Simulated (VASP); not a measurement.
# SnGe7 (Amm2) in VASP: relaxation of cell and atoms with PBEsol

Aim: the relaxation of cell and atoms of SnGe7 with PBEsol.

Everything below comes from runs of VASP 6.6.1. Logs are shortened: lines on timing, memory, paths and dates and some standing lists are left out, and cuts for length are marked.

### Step 1. Starting point

The structure is orthorhombic, space group Amm2 (No. 38). The conventional cell has a = 4.089 Å, b = 8.191 Å, c = 11.596 Å, α = 90.00°, β = 90.00°, γ = 90.00°. Sn (site symmetry mm2) has 4 Ge at 2.58 to 2.60 Å as nearest neighbours. Around Ge (site symmetry m) lie 4 Ge at 2.44 to 2.51 Å. Ge (site symmetry mm2) has 4 Ge at 2.47 to 2.51 Å as nearest neighbours. Around Ge (site symmetry mm2) lie 2 Ge at 2.44 Å and 2 Sn at 2.58 Å. Ge (site symmetry m) has 3 Ge at 2.47 to 2.48 Å and 1 Sn at 2.60 Å as nearest neighbours. Ge (site symmetry mm2) has 4 Ge at 2.51 Å as nearest neighbours.

The cell was built by a generator and needn't be a form met in nature.

### Step 2. Relaxation of cell and atoms, PBEsol

The input, INCAR:

```
SYSTEM = SnGe7
PREC = Accurate
ENCUT = 600
EDIFF = 1E-7
ISMEAR = 0
SIGMA = 0.03
LREAL = .FALSE.
LASPH = .TRUE.
NELM = 80
ALGO = Normal
ISIF = 3
LWAVE = .FALSE.
LCHARG = .FALSE.
GGA = PS
IBRION = 2
NSW = 90
EDIFFG = -0.005
LUSENCCL = .FALSE.
```

The input, KPOINTS:

```
regular mesh
0
G
  6 6 6
  0 0 0
```

The input, POSCAR:

```
SnGe7                                   
1.0
   -0.0041363587      5.7874699275     -5.7980780985
    5.7833335688      5.7833335688      0.0000000000
    5.7874699275     -0.0041363587     -5.7980780985
  Sn              Ge            
     2    14
Direct
     0.5004384040132641    0.9995615959867359    0.5004384040132641
     0.5004384040132641    0.4995615959867358    0.5004384040132641
     0.0002805072121728    0.0001169617302188    0.4994855693273896
     0.0002805072121728    0.5001169617302188    0.4994855693273896
     0.4994855693273896    0.0001169617302188    0.0002805072121728
     0.4994855693273896    0.5001169617302188    0.0002805072121728
     0.0004543415972558    0.9995456584027442    0.0004543415972558
     0.0004543415972558    0.4995456584027442    0.0004543415972558
     0.3654604157533234    0.3845395842466766    0.3654604157533234
     0.3654604157533234    0.8845395842466764    0.3654604157533234
     0.8884320617359897    0.3707559496688164    0.3700560389263775
     0.8884320617359897    0.8707559496688163    0.3700560389263775
     0.3700560389263775    0.3707559496688164    0.8884320617359897
     0.3700560389263775    0.8707559496688163    0.8884320617359897
     0.8753926614342270    0.3746073385657731    0.8753926614342270
     0.8753926614342270    0.8746073385657730    0.8753926614342270
```

Potentials or basis: VASP PAW PBE potentials, release 64 (Sn_d, Ge_d).

The run is started by

```
$ cat potpaw_PBE.64/Sn_d/POTCAR potpaw_PBE.64/Ge_d/POTCAR > POTCAR
$ mpirun -np 1 vasp_std > vasp.out
```

OUTCAR:

```text
SYSTEM = SnGe7
   PREC = Accurate
   ENCUT = 600
   EDIFF = 1E-7
   ISMEAR = 0
   LREAL = .FALSE.
   LASPH = .TRUE.
   NELM = 80
   ISIF = 3
   GGA = PS
   IBRION = 2
   NSW = 90
   EDIFFG = -0.005

 ion  position               nearest neighbor table
   1  0.500  1.000  0.500-   9 2.58  10 2.58  12 2.60  14 2.60
   2  0.500  0.500  0.500-   9 2.58  10 2.58  11 2.60  13 2.60
   3  0.000  0.000  0.499-  10 2.44  11 2.48  12 2.48  16 2.51
   4  0.000  0.500  0.499-   9 2.44  12 2.48  11 2.48  15 2.51
   5  0.499  0.000  0.000-  10 2.44  14 2.48  13 2.48  16 2.51
   6  0.499  0.500  0.000-   9 2.44  13 2.48  14 2.48  15 2.51
[... 8 lines left out ...]
  15  0.875  0.375  0.875-   7 2.51   8 2.51   6 2.51   4 2.51
  16  0.875  0.875  0.875-   7 2.51   8 2.51   5 2.51   3 2.51

  LATTYP: Found a body centered orthorhombic cell.
 ALAT       =     8.1788687687
 B/A-ratio  =     1.0014304410
 C/A-ratio  =     1.4178190805

  Lattice vectors:

 A1 = (   5.7874699275,  -0.0041363587,   5.7980780985)
 A2 = (  -5.7874699275,   0.0041363587,   5.7980780985)
 A3 = (   0.0041363587,  -5.7874699275,  -5.7980780985)

Analysis of symmetry for initial positions (statically):
=====================================================================
 Subroutine PRICEL returns following result:

  LATTYP: Found a base centered orthorhombic cell.
 ALAT       =     8.1905681579
 B/A-ratio  =     1.4157938709
 C/A-ratio  =     0.4992858011

  Lattice vectors:

 A1 = (   2.8958031431,  -2.8958031431,   5.7980780985)
 A2 = (   2.8958031431,  -2.8958031431,  -5.7980780985)
 A3 = (   2.8916667844,   2.8916667844,   0.0000000000)

   2 primitive cells build up your supercell.

 Routine SETGRP: Setting up the symmetry group for a
 body centered orthorhombic supercell.

 Subroutine GETGRP returns: Found  4 space group operations
 (whereof  4 operations were pure point group operations)
 out of a pool of  8 trial point group operations.

The static configuration has the point symmetry C_2v.

Analysis of symmetry for dynamics (positions and initial velocities):
=====================================================================
 Subroutine PRICEL returns following result:

  LATTYP: Found a base centered orthorhombic cell.
 ALAT       =     8.1905681579
 B/A-ratio  =     1.4157938709
 C/A-ratio  =     0.4992858011

  Lattice vectors:

 A1 = (   2.8958031431,  -2.8958031431,   5.7980780985)
 A2 = (   2.8958031431,  -2.8958031431,  -5.7980780985)
 A3 = (   2.8916667844,   2.8916667844,   0.0000000000)

   2 primitive cells build up your supercell.

 Routine SETGRP: Setting up the symmetry group for a
 body centered orthorhombic supercell.

 Subroutine GETGRP returns: Found  4 space group operations
 (whereof  4 operations were pure point group operations)
 out of a pool of  8 trial point group operations.

The dynamic configuration has the point symmetry C_2v.

 Subroutine INISYM returns: Found  4 space group operations
 (whereof  4 operations are pure point group operations),
 and found     2 'primitive' translations

----------------------------------------------------------------------------------------

                                     Primitive cell

  volume of cell :     194.2054

  direct lattice vectors                    reciprocal lattice vectors
     2.895803143 -2.895803143  5.798078099     0.086331835 -0.086331835  0.086235472
     2.895803143 -2.895803143 -5.798078099     0.086331835 -0.086331835 -0.086235472
     2.891666784  2.891666784  0.000000000     0.172910656  0.172910656  0.000000000

  length of vectors
     7.098525292  7.098525292  4.089434384     0.149475510  0.149475510  0.244532594

  position of ions in fractional coordinates (direct lattice)
     0.499561596  0.500438404  1.000000000
     0.999719493  0.499485569  0.500000000
     0.500514431  0.000280507  0.500000000
     0.999545658  0.000454342  1.000000000
     0.634539584  0.365460416  0.500000000
     0.111567938  0.370056039  0.000000000
     0.629943961  0.888432062  0.000000000
     0.124607339  0.875392661  0.500000000

  ion indices of the primitive-cell ions
   primitive index   ion index
                 1           1
                 2           3
                 3           5
                 4           7
                 5          10
                 6          12
                 7          14
                 8          16

----------------------------------------------------------------------------------------

 KPOINTS: regular mesh

Automatic generation of k-mesh.
 Grid dimensions read from file:
 generate k-points for:    6    6    6

 Generating k-lattice:

  Cartesian coordinates                     Fractional coordinates (reciprocal lattice)
    -0.014388639  0.014388639 -0.014372579     0.166666667  0.000000000  0.000000000
     0.014409221  0.014409221  0.014372579     0.000000000  0.166666667  0.000000000
     0.014388639 -0.014388639 -0.014372579     0.000000000  0.000000000  0.166666667

  Length of vectors
     0.024912585  0.024936366  0.024912585

  Shift w.r.t. Gamma in fractional coordinates (k-lattice)
     0.000000000  0.000000000  0.000000000

 Subroutine IBZKPT returns following result:
 ===========================================

 Found     46 irreducible k-points:

 Following reciprocal coordinates:
            Coordinates               Weight
  0.000000  0.000000  0.000000      1.000000
  0.166667  0.000000  0.000000      4.000000
  0.333333  0.000000  0.000000      4.000000
  0.500000  0.000000  0.000000      2.000000
  0.000000  0.166667  0.000000      4.000000
  0.166667  0.166667  0.000000      4.000000
[... 16 lines left out ...]
  0.500000  0.000000  0.166667      4.000000
 -0.333333  0.000000  0.166667      4.000000
 [... further k-points ...]
   k-points           NKPTS =     46   k-points in BZ     NKDIM =     46   number of bands    NBANDS=    134
   number of dos      NEDOS =    301   number of ions     NIONS =     16
   total plane-waves  NPLWV = 343000
   dimension x,y,z NGX =    70 NGY =   70 NGZ =   70
   dimension x,y,z NGXF=   140 NGYF=  140 NGZF=  140
   ions per type =               2  14
   NGX,Y,Z   is equivalent  to a cutoff of  14.21, 14.23, 14.21 a.u.
   NGXF,Y,Z  is equivalent  to a cutoff of  28.41, 28.46, 28.41 a.u.
 SYSTEM =  SnGe7
   PREC   = accura    normal or accurate (medium, high low for compatibility)
   ISTART =      0    job   : 0-new  1-cont  2-samecut
   ICHARG =      2    charge: 1-file 2-atom 10-const
   ISPIN  =      1    spin polarized calculation?
   LNONCOLLINEAR =      F non collinear calculations
   LSORBIT =      F    spin-orbit coupling
   LASPH  =      T    aspherical Exc in radial PAW
   ENCUT  =  600.0 eV  44.10 Ry    6.64 a.u.  16.36 16.34 16.36*2*pi/ulx,y,z
   NELM   =     80;   NELMIN=  2; NELMDL= -5     # of ELM steps
   EDIFF  = 0.1E-06   stopping-criterion for ELM
   LREAL  =      F    real-space projection
   EDIFFG = -.5E-02   stopping-criterion for IOM
   NSW    =     90    number of steps for IOM
   IBRION =      2    ionic relax: 0-MD 1-quasi-New 2-CG
   NFREE  =      1    steps in history (QN), initial steepest desc. (CG)
   ISIF   =      3    stress and relaxation
   ISYM   =      2    0-nonsym 1-usesym 2-fastsym
   POTIM  = 0.5000    time-step for ionic-motion
   TEBEG  =    0.0;   TEEND  =   0.0 temperature during run
   PSTRESS=    0.0 pullay stress
   NELECT =     224.0000    total number of electrons
   NUPDOWN=      -1.0000    fix difference up-down
   EMIN   =  10.00;   EMAX   =-10.00  energy-range for DOS
   EFERMI =   0.00;   METHOD = LEGACY
   ISMEAR =     0;   SIGMA  =   0.03  broadening in eV -4-tet -1-fermi 0-gaus
   EFERMI_NEDOS =   21; number of points for ismear=-14 and -15
   IALGO  =     38    algorithm
   IMIX   =      4    mixing-type and parameters
     AMIX     =   0.40;   BMIX     =  1.00
     AMIX_MAG =   1.60;   BMIX_MAG =  1.00
  volume/ion in A,a.u.               =      24.28       163.82
  Fermi-wavevector in a.u.,A,eV,Ry     =   1.362680  2.575091 25.264597  1.856895
  Thomas-Fermi vector in A             =   2.489148
   LORBIT       =      0    0 simple, 1 ext, 2 COOP (PROOUT), +10 PAW based schemes
   GGA     = PS    functional components
   LHFCALC =     F    Hartree Fock is set to
   AEXX    =    0.0000 exact exchange contribution
   IVDW    =     0    specifies the selected vdW correction
   LEPSILON=     F    determine dielectric tensor
   LRPA    =     F    only Hartree local field effects (RPA)
 conjugate gradient relaxation of ions
 non-spin polarized calculation
 Gauss-broadening in eV      SIGMA  =   0.03
  energy-cutoff  :      600.00
  volume of cell :      388.41
 maximum number of plane-waves:     12984
 NGX is ok and might be reduce to    70
   NGX = 33   NGY = 33   NGZ = 33

--------------------------------------- Ionic step        1  -------------------------------------------

 number of electron     223.9999949 magnetization

 Free energy of the ion-electron system (eV)
  ---------------------------------------------------
  ext. energy  EPLUGINS =         0.00000000
  ---------------------------------------------------
  free energy    TOTEN  =       -77.05011074 eV

  energy without entropy =      -77.04911224  energy(sigma->0) =      -77.04961149

------------------------ aborting loop because EDIFF is reached ----------------------------------------

  FORCE on cell =-STRESS in cart. coord.  units (eV):
  Direction    XX          YY          ZZ          XY          YZ          ZX
  --------------------------------------------------------------------------------------
  -------------------------------------------------------------------------------------
  Total        0.0180459      0.0180459      0.0663120     -0.0511743      0.0000000      0.0000000
  in kB        0.0744385      0.0744385      0.2735340     -0.2110916      0.0000000      0.0000000
  external PRESSURE =       0.1408037 kB  Pullay stress =       0.0000000 kB
[... 335 lines left out ...]
  energy  without entropy=      -77.0491465385  energy(sigma->0) =      -77.04966058

--------------------------------------- Ionic step        8  -------------------------------------------

 number of electron     223.9999947 magnetization

 Free energy of the ion-electron system (eV)
  ---------------------------------------------------
  ext. energy  EPLUGINS =         0.00000000
  ---------------------------------------------------
  free energy    TOTEN  =       -77.05018380 eV

  energy without entropy =      -77.04915869  energy(sigma->0) =      -77.04967124

 E-fermi :   4.8615     XC(G=0):  -9.9156

 val. band max:        4.8549812567   @ k =   0.1667   0.0000   0.0000
 cond. band min:       4.8645124545   @ k =  -0.1667   0.0000   0.1667
 fundamental gap:      0.0095311977
 Fermi energy:         4.8614923286

 k-point     1 :       0.0000    0.0000    0.0000
  band No.  band energies     occupation
      1     -19.9768      2.00000
      2     -19.9729      2.00000
      3     -19.9644      2.00000
      4     -19.9599      2.00000
      5     -19.9546      2.00000
      6     -19.9515      2.00000
[... 3037 lines left out ...]
    123       7.9625      0.00000
    124       7.9820      0.00000

 [... further k-points ...]

 [bands above 124 left out]

------------------------ aborting loop because EDIFF is reached ----------------------------------------

  FORCE on cell =-STRESS in cart. coord.  units (eV):
  Direction    XX          YY          ZZ          XY          YZ          ZX
  --------------------------------------------------------------------------------------
  -------------------------------------------------------------------------------------
  Total       -0.0375649     -0.0375649     -0.0392440     -0.0043607      0.0000000      0.0000000
  in kB       -0.1549106     -0.1549106     -0.1618349     -0.0179828      0.0000000      0.0000000
  external PRESSURE =      -0.1572187 kB  Pullay stress =       0.0000000 kB
[... 31 lines left out ...]
  FREE ENERGIE OF THE ION-ELECTRON SYSTEM (eV)
  ---------------------------------------------------
  free  energy   TOTEN  =       -77.0501837973 eV

  energy  without entropy=      -77.0491586877  energy(sigma->0) =      -77.04967124

 reached required accuracy - stopping structural energy minimisation
```

It took 83 min on 1 × NVIDIA H100 80GB with 1 thread of AMD EPYC 7R13 (Zen 3), shared host; peak memory 2.9 GiB.

Results:

| Property | Result |
| --- | --- |
| Free energy | -77.0502 eV |
| Relaxed volume | 24.28 Å³/atom |
| Relaxed cell | a = 8.194 Å, b = 8.175 Å, c = 8.194 Å, α = 60.07°, β = 60.00°, γ = 60.07° |
| Space group after relaxing (to 0.05 Å) | Amm2 (No. 38) |
| Energy gained by relaxing | 0.0 meV/atom |
| Ionic steps | 8 |
| Pressure after relaxing | 0.0 GPa |
| Largest force after relaxing | 0.003 eV/Å |
| Band gap on the k mesh | none (metal or under the smearing width) |

Forces on the atoms (eV/Å):
```
Sn   0.000  0.000 -0.001
Sn   0.000  0.000 -0.001
Ge   0.002 -0.002  0.002
Ge   0.002 -0.002  0.002
Ge  -0.002  0.002  0.002
Ge  -0.002  0.002  0.002
Ge   0.000  0.000 -0.002
Ge   0.000  0.000 -0.002
Ge   0.000  0.000  0.003
Ge   0.000  0.000  0.003
Ge   0.001 -0.001 -0.001
Ge   0.001 -0.001 -0.001
Ge  -0.001  0.001 -0.001
Ge  -0.001  0.001 -0.001
Ge   0.000  0.000 -0.003
Ge   0.000  0.000 -0.003
```

Final structure:
```
Sn Ge
1.0
    -0.00633    5.78713   -5.80037
     5.78080    5.78080    0.00000
     5.78713   -0.00633   -5.80037
Sn Ge
2 14
Direct
  0.50037 0.99963 0.50037
  0.50037 0.49963 0.50037
  0.00035 0.00002 0.49960
  0.00035 0.50002 0.49960
  0.49960 0.00002 0.00035
  0.49960 0.50002 0.00035
  0.00054 0.99946 0.00054
  0.00054 0.49946 0.00054
  0.36538 0.38462 0.36538
  0.36538 0.88462 0.36538
  0.88833 0.37082 0.37004
  0.88833 0.87082 0.37004
  0.37004 0.37082 0.88833
  0.37004 0.87082 0.88833
  0.87539 0.37461 0.87539
  0.87539 0.87461 0.87539
```

Levels at points of the mesh, in eV from the Fermi level:
```tsv
k point	band 108	band 109	band 110	band 111	band 112	band 113	band 114	band 115	band 116	band 117
(0.00, 0.00, 0.00)	-1.13	-1.08	-0.62	-0.19	-0.14	0.06	0.07	0.15	0.17	0.37
(0.50, 0.00, 0.00)	-1.99	-1.01	-0.99	-0.63	-0.49	0.17	0.74	1.12	1.15	1.18
(0.00, 0.50, 0.00)	-2.23	-0.78	-0.78	-0.77	-0.77	0.42	0.42	1.26	1.26	1.33
(0.50, 0.50, 0.00)	-1.96	-1.42	-1.42	-1.28	-1.28	0.93	0.93	1.74	1.74	1.87
(0.50, 0.00, 0.50)	-1.71	-1.61	-1.59	-1.21	-1.02	0.89	0.98	1.55	1.58	1.95
```

Caveat: the PAW data sets were made with another functional, which shifts forces and pressure a little.
